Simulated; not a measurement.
Ca3MgF8 on the sites of the fluorite structure (relaxed group Cmmm) was relaxed with 3 functionals, cell and atoms free, the symmetry of the start kept (meshes: PBE 4×4×6, r2SCAN 4×4×6, PBEsol 4×4×6). These are computed values for a spin-unpolarised cell that may be hypothetical; none is a measurement.

The PBE result:
```cif
data_structure
_symmetry_space_group_name_H-M 'Cmmm'
_symmetry_Int_Tables_number 65
_cell_length_a 7.5611
_cell_length_b 10.7922
_cell_length_c 3.8403
_cell_angle_alpha 90.000
_cell_angle_beta 90.000
_cell_angle_gamma 90.000
_cell_volume 313.37
loop_
_atom_site_label
_atom_site_type_symbol
_atom_site_symmetry_multiplicity
_atom_site_Wyckoff_symbol
_atom_site_fract_x
_atom_site_fract_y
_atom_site_fract_z
_atom_site_occupancy
Ca1 Ca 4 e 0.25000 0.25000 0.00000 1
F1 F 8 q 0.23556 0.87925 0.50000 1
Ca2 Ca 2 c 0.50000 0.00000 0.50000 1
F2 F 4 i 0.50000 0.61680 0.00000 1
F3 F 4 i 0.50000 0.87464 0.00000 1
Mg1 Mg 2 d 0.00000 0.00000 0.50000 1
```

Space group Cmmm (No. 65), orthorhombic; a = 7.561 Å, b = 10.792 Å, c = 3.840 Å in the conventional setting, 13.06 Å³ an atom. Around Ca lie 8 F at 2.32–2.38 Å; around F lie 1 Mg at 2.21 Å and 3 Ca at 2.38–2.39 Å; around Ca lie 8 F at 2.35–2.39 Å; around F lie 2 Mg at 2.30 Å and 2 Ca at 2.37 Å; around F lie 4 Ca at 2.32–2.35 Å; around Mg lie 8 F at 2.21–2.30 Å.

Task: Order the functionals by the relaxed volume, smallest first.
A. PBE
B. PBEsol
C. r2SCAN

Result: B (12.47 Å³/atom), C (12.54 Å³/atom), A (13.06 Å³/atom).

Task: What lattice does r2SCAN give?

Result: a = 7.461 Å, b = 10.650 Å, c = 3.786 Å; the volume differs by -4.0 % from PBE's. Ca has 8 F at 2.29–2.35 Å; F has 1 Mg at 2.17 Å and 3 Ca at 2.34–2.36 Å; Ca has 8 F at 2.32–2.36 Å (further sites aren't listed).

Task: What lattice does PBEsol give?

Result: a = 7.453 Å, b = 10.629 Å, c = 3.777 Å; the volume differs by -4.5 % from PBE's. Around Ca lie 8 F at 2.29–2.34 Å; around F lie 1 Mg at 2.18 Å and 3 Ca at 2.34–2.35 Å; around Ca lie 8 F at 2.31–2.35 Å (further sites aren't listed).

Task: Held at the r2SCAN cell, what mean stress does PBE find, and does its sign point to its own minimum?

Result: Yes. PBE +3.68 GPa, and its relaxed volume is +4.2 % from r2SCAN's. Compression counts positive, so a positive stress asks for a larger cell.

Wall times with 12 atoms in the input: r2SCAN relaxation, 15 s; PBE band structure, 18 s; PBE relaxation, 22 s; PBEsol relaxation, 24 s. They ran on one NVIDIA H100 GPU, with 2 threads of AMD EPYC 7R13 (Zen 3). Each time covers all that its run computed. The hosts were shared with other jobs. The program was a development build.
